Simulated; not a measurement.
# How the conductance of Zr/AlN/Zr changes with thickness

How fast does the current through Zr/AlN/Zr fall with each added layer? Both electrodes are Zr hcp(0001); the barrier is AlN zinc blende(111) (whole bilayers). In the first transport cell, after relaxation, the nearest pair of electrode and barrier is Zr–N at 2.11 Å, along the normal, at the lower face and Zr–Al at 3.28 Å, at a slant, at the upper one. All share a net of side 3.171 Å, which strains the lower electrode by -1.8 % and the barrier by +1.9 %, against typed lattice constants near PBE's. The first steps treat the bulk electrodes alone.

Main program and level: unnamed code; PBE DFT, plane waves, PAW files, in the first sound run; inputs show where later runs differ.

## 1. The starting structure

The structure is hexagonal, space group P6_3/mmc (No. 194). The conventional cell has a = 3.171 Å, b = 3.171 Å, c = 5.236 Å, α = 90.00°, β = 90.00°, γ = 120.00°. Nearest to Zr lie 12 Zr at 3.17 to 3.19 Å.

## 2. The strained electrode

The electrode is held to the junction's net and relaxed along the normal; its spacing is used for the ideal lead layers.

Contents of input.yaml:

```yaml
crystal:
  lattice:
    - [3.171, 0.0, 0.0]
    - [-1.5855, 2.7461665554, 0.0]
    - [0.0, 0.0, 5.2361055728]
  atoms:
    - { symbol: Zr, position: [0.0, 0.0, 0.0] }
    - { symbol: Zr, position: [0.3333333333, 0.6666666667, 0.5] }
kpoints:
  mp_grid: { grid: [12, 12, 6] }
scf:
  occupations: { method: fermi_dirac, width: 0.1 }
  max_iter: 150
hamiltonian:
  xc: pbe
relax:
  f_tol: 0.01
  max_steps: 40
  cell: { fix: [a, b, angles] }
```

The run is started by

```
dft run input.yaml --threads 4 --pin off --max-ram 12288MiB --backend cpu --events-out ev --progress --plain --runs-dir out
```

Numbers of over 12 decimals in the logs are rounded to 6 here.

The program printed:

```text
Engine: dft, aarch64-unknown-linux-gnu
Pseudopotentials: kind: paw
Pseudopotential: Zr, paw, valence charge 12, recommended cutoff 420 eV (normal), Zr.paw
Functional definition: PBE
  parameter kappa = 0.804
  parameter beta = 0.066725
  exchange = pbe_x(kappa = kappa, mu = beta*pi^2/3)
  correlation = pbe_c(beta = beta)
Crystal: 2 atoms, lattice volume = 45.597 Å³
Basis set: ecut = 420 eV, 893 PW (Γ), exchange–correlation on 48×48×72 points (8 copies of the dense FFT grid, shifted against one another)
Bands: 16, of which v1, the nominal top of the filled ones, is band 12 counted from 1 (11 counted from 0)
Symmetry: 24 space group operations
Space group: P63/mmc (ITA 194), of the structure as read, at distance tolerance 3.6e-5 Å
k-points: 76 of 864
Non-local potential: Zr, projectors of the file, l = 0: 3, l = 1: 2, l = 2: 2, l = 3: 2
PAW form: soft (Blöchl's): semilocal exchange-correlation on the pseudo side does not see the compensation charge
PAW one-centre angular grid: Zr, 590 points (default); XC on 64 Gauss nodes
Initial density: superposition of atomic densities (neutral atoms: chi_scale 0, normalization atom), corrected by the library's trained network
Initial wavefunctions: pseudopotential atomic-orbital guess
Functional: x = pbe(κ = 0.804, μ = 0.219515), c = pbe(β = 0.066725)
SCF iter   1: F=—  HF=-8367.688393 eV  |F-HF|=—  |Δ(HF+E_count)|=         —  Δρ=2.60e-3  dr2=1.03e-3  ethr=1.77e-3  ⟨swp⟩=4.8  Hψ=5167  notcnv=0
preconditioner: auto → Kerker (q_TF=auto, 2.452 Å⁻¹)  [metal: Δε(μ)=0.026 eV  Ē_g=3.198 eV  σ=0.100 eV  W_gap=0.06  n_scr=10 (ndim 8)  ℏωp=15.6 eV  f_vac=0.000  D(μ)=2.25/eV (n_scr^D=22)]
SCF iter   2: F=—  HF=-8367.687822 eV  |F-HF|=—  |Δ(HF+E_count)|=   5.71e-4  Δρ=1.59e-3  dr2=4.42e-4  ethr=4.30e-6  ⟨swp⟩=2.4  Hψ=2668  notcnv=0
SCF iter   3: F=—  HF=-8367.688164 eV  |F-HF|=—  |Δ(HF+E_count)|=   3.42e-4  Δρ=2.95e-4  dr2=2.51e-5  ethr=1.84e-6  ⟨swp⟩=3.0  Hψ=2200  notcnv=0
SCF iter   4: F=—  HF=-8367.688166 eV  |F-HF|=—  |Δ(HF+E_count)|=   2.42e-6  Δρ=1.20e-4  dr2=4.86e-6  ethr=1.04e-7  ⟨swp⟩=2.4  Hψ=2045  notcnv=0
iter 5 did not close the SCF: its close was put off for the readings that it lacked (scf_convergence_deferred on its scf_iter line)
SCF iter   5: F=-8367.688166 eV  HF=-8367.688166 eV  |F-HF|=5.43e-9  |Δ(HF+E_count)|=   7.80e-7  Δρ=1.55e-5  dr2=7.23e-8  ethr=2.03e-8  ⟨swp⟩=2.1  Hψ=1959  notcnv=0
SCF iter   6: F=-8367.688166 eV  HF=-8367.688166 eV  |F-HF|=1.08e-9  |Δ(HF+E_count)|=   3.02e-9  Δρ=3.67e-6  dr2=3.58e-9  ethr=3.01e-10  ⟨swp⟩=2.0  Hψ=4569  notcnv=0
SCF 1 converged in 6 iterations: F = -8367.688166 eV  dr2 = 3.58e-9
  greatest PAW one-centre occupation: 0.996 electrons in one spin orbital (limit 2), on the Zr atom at site 1 (counted from 0), in its partial waves of l = 0
relax step   1: F+E_penalty+E_count = -8367.68816556 eV  Δ(F+E_penalty+E_count) = +0.000e0 eV  max|allowed force component| = 7.286e-17 eV/Å  Δτ_max = 0.0000 Å  P = +2.423 GPa  Ω = 45.597 Å³  fix = [a, b, alpha, beta, gamma]  reactions: a +3.265, b +3.265 GPa  (6 SCF iters, dr2 threshold 1.00e-7 eV, accepted)
Crystal: 2 atoms, lattice volume = 45.913 Å³
Initial density: handed on by an earlier stage of this run
Initial wavefunctions: those handed on with the density
iter 1 solved again at ethr=1.33e-7 eV; its pass at ethr=3.10e-3 eV (dr2=3.19e-5 eV) is discarded
SCF iter   1: F=—  HF=-8367.688485 eV  |F-HF|=—  |Δ(HF+E_count)|=         —  Δρ=3.62e-4  dr2=5.49e-5  ethr=1.33e-7  ⟨swp⟩=3.3  Hψ=8160  notcnv=0
preconditioner: auto → Kerker (q_TF=auto, 2.449 Å⁻¹)  [metal: Δε(μ)=0.024 eV  Ē_g=3.182 eV  σ=0.100 eV  W_gap=0.06  n_scr=10 (ndim 8)  ℏωp=15.5 eV  f_vac=0.000  D(μ)=2.29/eV (n_scr^D=22)]
SCF iter   2: F=—  HF=-8367.688493 eV  |F-HF|=—  |Δ(HF+E_count)|=   7.95e-6  Δρ=2.17e-4  dr2=2.12e-5  ethr=1.33e-7  ⟨swp⟩=1.1  Hψ=1245  notcnv=0
iter 3 did not close the SCF: its close was put off for the readings that it lacked (scf_convergence_deferred on its scf_iter line)
SCF iter   3: F=-8367.688488 eV  HF=-8367.688488 eV  |F-HF|=1.41e-8  |Δ(HF+E_count)|=   4.75e-6  Δρ=2.34e-5  dr2=1.96e-7  ethr=8.85e-8  ⟨swp⟩=2.3  Hψ=1681  notcnv=0
iter 4 did not close the SCF: its close was put off for the readings that it lacked (scf_convergence_deferred on its scf_iter line)
SCF iter   4: F=-8367.688488 eV  HF=-8367.688488 eV  |F-HF|=2.90e-9  |Δ(HF+E_count)|=   1.83e-8  Δρ=5.15e-6  dr2=5.22e-9  ethr=8.16e-10  ⟨swp⟩=2.6  Hψ=2145  notcnv=0
iter 5 did not close the SCF: its close was put off for the readings that it lacked (scf_convergence_deferred on its scf_iter line)
SCF iter   5: F=-8367.688488 eV  HF=-8367.688488 eV  |F-HF|=6.18e-11  |Δ(HF+E_count)|=   3.06e-9  Δρ=5.78e-7  dr2=1.01e-10  ethr=2.17e-11  ⟨swp⟩=2.0  Hψ=1820  notcnv=0
SCF iter   6: F=-8367.688488 eV  HF=-8367.688488 eV  |F-HF|=1.82e-12  |Δ(HF+E_count)|=  6.91e-11  Δρ=1.39e-7  dr2=5.88e-12  ethr=1.00e-12  ⟨swp⟩=1.9  Hψ=2879  notcnv=0
SCF 2 converged in 6 iterations: F = -8367.688488 eV  dr2 = 5.88e-12
relax step   2: F+E_penalty+E_count = -8367.68848845 eV  Δ(F+E_penalty+E_count) = -3.229e-4 eV  max|allowed force component| = 8.558e-17 eV/Å  Δτ_max = 0.0000 Å  P = +1.704 GPa  Ω = 45.913 Å³  energy of the carried Pulay correction = -3.800e-5 eV  fix = [a, b, alpha, beta, gamma]  reactions: a +2.738, b +2.738 GPa  (6 SCF iters, dr2 threshold 2.00e-7 eV, accepted)
Crystal: 2 atoms, lattice volume = 45.809 Å³
iter 1 solved again at ethr=1.51e-8 eV; its pass at ethr=3.10e-3 eV (dr2=3.62e-6 eV) is discarded
SCF iter   1: F=—  HF=-8367.688611 eV  |F-HF|=—  |Δ(HF+E_count)|=         —  Δρ=1.20e-4  dr2=6.05e-6  ethr=1.51e-8  ⟨swp⟩=3.3  Hψ=8037  notcnv=0
preconditioner: auto → Kerker (q_TF=auto, 2.450 Å⁻¹)  [metal: Δε(μ)=0.026 eV  Ē_g=3.189 eV  σ=0.100 eV  W_gap=0.07  n_scr=10 (ndim 8)  ℏωp=15.5 eV  f_vac=0.000  D(μ)=2.27/eV (n_scr^D=22)]
SCF iter   2: F=—  HF=-8367.688623 eV  |F-HF|=—  |Δ(HF+E_count)|=   1.22e-5  Δρ=7.23e-5  dr2=2.36e-6  ethr=1.51e-8  ⟨swp⟩=1.0  Hψ=1228  notcnv=0
iter 3 did not close the SCF: its close was put off for the readings that it lacked (scf_convergence_deferred on its scf_iter line)
SCF iter   3: F=-8367.688622 eV  HF=-8367.688622 eV  |F-HF|=9.70e-10  |Δ(HF+E_count)|=   5.29e-7  Δρ=7.66e-6  dr2=2.03e-8  ethr=9.83e-9  ⟨swp⟩=2.2  Hψ=1659  notcnv=0
iter 4 did not close the SCF: its close was put off for the readings that it lacked (scf_convergence_deferred on its scf_iter line)
SCF iter   4: F=-8367.688622 eV  HF=-8367.688622 eV  |F-HF|=3.15e-10  |Δ(HF+E_count)|=   1.30e-9  Δρ=1.73e-6  dr2=6.07e-10  ethr=8.47e-11  ⟨swp⟩=2.5  Hψ=2145  notcnv=0
iter 5 did not close the SCF: its close was put off for the readings that it lacked (scf_convergence_deferred on its scf_iter line)
SCF iter   5: F=-8367.688622 eV  HF=-8367.688622 eV  |F-HF|=7.28e-12  |Δ(HF+E_count)|=  3.27e-10  Δρ=1.78e-7  dr2=8.55e-12  ethr=2.53e-12  ⟨swp⟩=2.0  Hψ=1727  notcnv=0
SCF iter   6: F=-8367.688622 eV  HF=-8367.688622 eV  |F-HF|=0.00e0  |Δ(HF+E_count)|=  1.27e-11  Δρ=4.39e-8  dr2=5.78e-13  ethr=1.00e-12  ⟨swp⟩=1.0  Hψ=2736  notcnv=0
SCF 3 converged in 6 iterations: F = -8367.688622 eV  dr2 = 5.78e-13
relax step   3: F+E_penalty+E_count = -8367.68862236 eV  Δ(F+E_penalty+E_count) = -1.339e-4 eV  max|allowed force component| = 4.395e-17 eV/Å  Δτ_max = 0.0000 Å  P = +1.938 GPa  Ω = 45.809 Å³  energy of the carried Pulay correction = -2.548e-5 eV  fix = [a, b, alpha, beta, gamma]  reactions: a +2.911, b +2.911 GPa  (6 SCF iters, dr2 threshold 2.00e-7 eV, accepted)
Initial wavefunctions: pseudopotential atomic-orbital guess (no wavefunctions were taken with the density)
iter 1 solved again at ethr=6.13e-8 eV; its pass at ethr=3.10e-3 eV (dr2=1.47e-5 eV) is discarded
SCF iter   1: F=—  HF=-8367.688638 eV  |F-HF|=—  |Δ(HF+E_count)|=         —  Δρ=6.60e-6  dr2=2.37e-9  ethr=6.13e-8  ⟨swp⟩=3.4  Hψ=9032  notcnv=0
eigensolver tolerance schedule: the retry pair's looser diagonalisation over-reported the residual by 6201.72 of it (diagonalisation noise at 0.14 of the residual, at the tolerance the schedule requests for it); recorded, not acted on — ethr = c·dr2/N_el stays at c = 1.0e-1
preconditioner: auto → Kerker (q_TF=auto, 2.450 Å⁻¹)  [metal: Δε(μ)=0.026 eV  Ē_g=3.189 eV  σ=0.100 eV  W_gap=0.06  n_scr=10 (ndim 8)  ℏωp=15.5 eV  f_vac=0.000  D(μ)=2.27/eV (n_scr^D=22)]
SCF iter   2: F=—  HF=-8367.688650 eV  |F-HF|=—  |Δ(HF+E_count)|=   1.24e-5  Δρ=3.56e-6  dr2=6.40e-10  ethr=9.89e-12  ⟨swp⟩=2.3  Hψ=2301  notcnv=0
iter 3 did not close the SCF: its close was put off for the readings that it lacked (scf_convergence_deferred on its scf_iter line)
SCF iter   3: F=-8367.688650 eV  HF=-8367.688650 eV  |F-HF|=3.64e-12  |Δ(HF+E_count)|=   1.65e-9  Δρ=1.78e-7  dr2=3.22e-12  ethr=2.67e-12  ⟨swp⟩=2.0  Hψ=2058  notcnv=0
iter 4 did not close the SCF: its close was put off for the readings that it lacked (scf_convergence_deferred on its scf_iter line)
SCF iter   4: F=-8367.688650 eV  HF=-8367.688650 eV  |F-HF|=1.82e-12  |Δ(HF+E_count)|=  5.46e-12  Δρ=4.75e-8  dr2=2.81e-13  ethr=1.00e-12  ⟨swp⟩=1.0  Hψ=1216  notcnv=0
iter 5 did not close the SCF: its close was put off for the readings that it lacked (scf_convergence_deferred on its scf_iter line)
SCF iter   5: F=-8367.688650 eV  HF=-8367.688650 eV  |F-HF|=1.82e-12  |Δ(HF+E_count)|=  1.82e-12  Δρ=4.84e-9  dr2=5.02e-15  ethr=1.00e-12  ⟨swp⟩=1.0  Hψ=1216  notcnv=0
iter 6 did not close the SCF: its close was put off for the readings that it lacked (scf_convergence_deferred on its scf_iter line)
SCF iter   6: F=-8367.688650 eV  HF=-8367.688650 eV  |F-HF|=0.00e0  |Δ(HF+E_count)|=  1.82e-12  Δρ=6.75e-10  dr2=1.22e-16  ethr=1.00e-12  ⟨swp⟩=1.0  Hψ=1216  notcnv=0
SCF iter   7: F=-8367.688650 eV  HF=-8367.688650 eV  |F-HF|=1.82e-12  |Δ(HF+E_count)|=  1.82e-12  Δρ=1.23e-10  dr2=2.81e-18  ethr=1.00e-12  ⟨swp⟩=2.0  Hψ=3571  notcnv=0
SCF 4 converged in 7 iterations: F = -8367.688650 eV  dr2 = 2.81e-18
relax step   4: F+E_penalty+E_count = -8367.68865022 eV  Δ(F+E_penalty+E_count) = -2.787e-5 eV  max|allowed force component| = 7.633e-17 eV/Å  Δτ_max = 0.0000 Å  P = +1.939 GPa  Ω = 45.809 Å³  fix = [a, b, alpha, beta, gamma]  reactions: a +2.911, b +2.911 GPa  stress off target by 5.83e-3 GPa on what of the cell is left free  SCF on the basis re-selected at this cell (its energy is not comparable with the rows above)  (7 SCF iters)
basis re-selected at this cell: Δ(F+E_penalty+E_count) = -2.787e-5 eV, ΔP = +0.000 GPa vs the last step (what re-selecting the basis moved, of the pressure what is left beyond the Pulay correction that the steps carried, after the strain that the cell walked since its last selection, with what the two solves' SCF thresholds leave and, on support functions, any second-order correction that the steps lacked; it is no m [...]
SCF converged after 7 iterations
Free energy (F): -8367.688650 eV
Harris-Foulkes:  -8367.688650 eV  (|F-HF|=1.82e-12)
Internal energy: -8367.612701 eV  (E = F + TS)
E sigma→0 (E₀):  -8367.650676 eV
Entropy (-TS):   -0.075949 eV (-37.975 meV/atom)
Fermi energy:    14.228410 eV
--- Per-component energies (eV) ---
  E_band       = -186.556851
  E_kinetic    = 666.322923
  E_local      = -1238.664670  (includes V_loc(G=0)·N_el)
  E_nonlocal   = 161.285726
  E_hartree    = 383.772710
  E_xc         = -323.260859
  E_vxc        = -381.791495  (∫ρ·V_xc dr)
  E_paw        = -5908.352322  (= ΣΔE_a)
  E_vpaw       = -161.254806  (= ΣTr[D̂ρ^β])
  E_aug_tail   = 0.000050  (compensation charges beyond the density's cutoff)
  E_ewald      = -2108.716260
  E_smearing   = -0.075949  (= −TS)
  E_closure    = -0.000000  (closes the sum)
  Σ components = -8367.688650   (vs F -8367.688650, Δ=0.00e0)
--- Forces (eV/Å), atoms counted from 1 ---
  atom   1  Zr    -0.00000000    -0.00000000     0.00000000
  atom   2  Zr     0.00000000     0.00000000    -0.00000000
  max |Σ_I F_I| component: 3.70e-17 eV/Å
--- Stress (GPa, compression-positive) ---
        2.910948      -0.000000      -0.000000
       -0.000000       2.910948      -0.000000
       -0.000000      -0.000000      -0.005829
  P = ⅓ Tr σ = 1.9387 GPa (19.387 kbar)
--- Band table (eV; the first three rows and the last of 76) ---
  k-point 0: bands = [... 8 lower, 8.5962, 11.1793, 14.9454, 15.1865, 15.2059, 15.2059, 15.8213, 15.8213]
  k-point 1: bands = [... 8 lower, 8.8174, 11.1418, 14.7919, 14.8229, 15.1382, 15.1382, 15.6896, 15.6896]
  k-point 2: bands = [... 8 lower, 9.4256, 10.8875, 14.2477, 14.4323, 15.0836, 15.0836, 15.4126, 15.4126]
  k-point 75: bands = [... 8 lower, 12.8285, 12.8285, 13.0181, 13.0181, 14.2645, 14.2645, 16.2439, 16.2439]
--- Relaxed structure (3 steps of the walk, 3 accepted, 1 SCFs on fresh bases) ---
  F+E_penalty+E_count = -8367.68865022 eV   max|allowed force component| = 7.633e-17 eV/Å   (the final SCF, on the basis selected at the relaxed cell)
  cell:  # Å, volume = 45.8088 Å³
    - [3.171000, 0, 0]
    - [-1.585500, 2.746167, 0]
    - [0, 0, 5.260483]
  atoms:
    - { symbol: Zr, position: [9.25185853962003e-18, -5.08852219630634e-17, 0] }
    - { symbol: Zr, position: [0.333333, 0.666667, 0.5] }
```

Run time: 3.1 s. Hardware: 4 threads of Arm Neoverse V2, shared host; peak memory 0.37 GiB; 9.8 s of CPU time.

The steps of the relaxation:

```tsv
step	energy less that of the first step (eV)	largest force component (eV/Å)	pressure (GPa)	volume (Å³)
1	0.0000	0.0000	2.42	45.60
2	-0.0003	0.0000	1.70	45.91
3	-0.0005	0.0000	1.94	45.81
4*	-0.0005	0.0000	1.94	45.81
```

Relaxation steps marked * repeat the geometry before them on a plane-wave basis chosen anew for their cell, so energy and pressure can jump there.

Forces are held to the 24 operations that the run works with; a distortion that breaks them can't arise in this run.

```tsv
conventional cell, symmetrised	before	after	change
a (Å)	3.171	3.171	-0.0 %
b (Å)	3.171	3.171	-0.0 %
c (Å)	5.236	5.260	+0.5 %
volume (Å³/atom)	22.80	22.90	+0.5 %
```

The relaxed structure:

```xyz
2
Lattice="3.1710 0.0000 0.0000 -1.5855 2.7462 0.0000 0.0000 0.0000 5.2605" Properties=species:S:1:pos:R:3 pbc="T T T"
Zr    0.0000    0.0000    0.0000
Zr    0.0000    1.8308    2.6302
```

Numbers from this step:

```yaml
free_energy: -8367.6887 eV
fermi_energy: 14.23 eV
pressure: 1.939 GPa
```

[end of part 1 of 7]

[Logs are printed without paths, hosts, clocks, repeated set-up lines and the standing remarks that a program may print on its own settings, such as how far it seeks lower states.]

[Hosts, paths, dates, database ids (printed as entryN), source tags and the programs' standing remarks are cut or masked in the printed files.]
